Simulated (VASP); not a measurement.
C3OH4, in a box:

```
C O H
1.0
    14.30880    0.00000    0.00000
     0.00000   14.80880    0.00000
     0.00000    0.00000   15.30880
C O H
3 1 4
Direct
  0.53885 0.49897 0.42919
  0.51406 0.47177 0.50949
  0.45265 0.52740 0.56447
  0.42730 0.50678 0.63828
  0.58437 0.45868 0.38738
  0.51381 0.56327 0.40290
  0.53807 0.40784 0.53736
  0.42944 0.59235 0.53376
```

Program: VASP 6.6.1. Alike in all runs: task single point; no spin polarisation; cell as given; k mesh 1 × 1 × 1; cutoff (eV) 400; smearing gaussian 0.01 eV.

Order these runs on this cell by their band gap on the k mesh, lowest first.
A. level RPBE+D3(BJ); potentials or basis VASP PAW PBE potentials, release 64 (C, O, H)
B. level LDA; potentials or basis VASP PAW LDA potentials, release 64 (C, O, H)
C. level HSE06+D3(BJ); potentials or basis VASP PAW PBE potentials, release 64 (C, O, H); grid for exact exchange (PRECFOCK) Fast; screening parameter 0.2 1/A

B (2.79 eV), A (2.95 eV), C (4.80 eV).

Caveats: the standard files for N, O and F lose accuracy on very short bonds.

A k mesh can miss the band edges.

Not every run made on this cell is shown here.

Wall time of the runs with 8 atoms in the input: LDA single point, 30 s; RPBE+D3(BJ) single point, 52 s; HSE06+D3(BJ) single point, 99 s. They ran on 4 MPI ranks of Intel Xeon Platinum 8488C (Sapphire Rapids). Launch command: `mpirun -np 4 vasp_gam > vasp.out`. This isn't a like-for-like benchmark. The hosts were shared with other jobs, which can slow a run.
